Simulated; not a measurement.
# Two states of BaCrF6

```xyz
8
Lattice="3.5666 2.0715 2.5146 -3.6397 2.2598 2.4597 0.1266 -4.3155 2.4731" Properties=species:S:1:pos:R:3 pbc="T T T"
Ba    0.1281   -0.0309    3.9072
F    -2.2841    1.3387    3.4250
F     0.0439   -2.7778    3.4797
F     2.3304    1.3712    3.5278
F     2.5445   -1.6639    3.8292
F    -2.2589   -1.3911    3.8058
F     0.0187    2.7728    3.8249
Cr    0.0083    0.0271    7.3881
```

The numbers come from plane-wave PAW DFT: r2SCAN, with U_eff = 2.15 eV on Cr d (all-electron-ortho-atomic projectors), 500 eV, 4×4×4 (shifted by 0.5, 0, 0.5 steps) k points, fermi-dirac occupations (width 0.1 eV). Nothing was relaxed.

State A: Cr8 down (collinear spin). State B: no moments (no spin polarisation).

Compare the two self-consistent states.

State A is lower by 265.5 meV an atom at zero smearing; in free energy at this smearing B lies +261.3 meV an atom from A.

| state | free energy (meV/atom) | largest moment in a small sphere (μB) | net moment (μB/cell) | gap on mesh (eV) | pressure (GPa) | largest force (eV/Å) |
| --- | --- | --- | --- | --- | --- | --- |
| A | 0.0 | 1.52 | 2.00 | 1.50 | 1.8 | 5.86 |
| B | 261.3 | 0.00 | 0.00 | 0.57 | 1.5 | 5.58 |

Origin: a strained cell with displaced atoms, so it need not be a known compound. Caveats: an odd or shifted mesh can miss the band edges, so this level's true gap may be smaller; atoms or cell far from equilibrium.

Of two timed runs behind this (inputs of 8 atoms), the shorter took 3.3 min of wall time and the longer 3.6 min, on one thread (processor not recorded). The program was a development build.
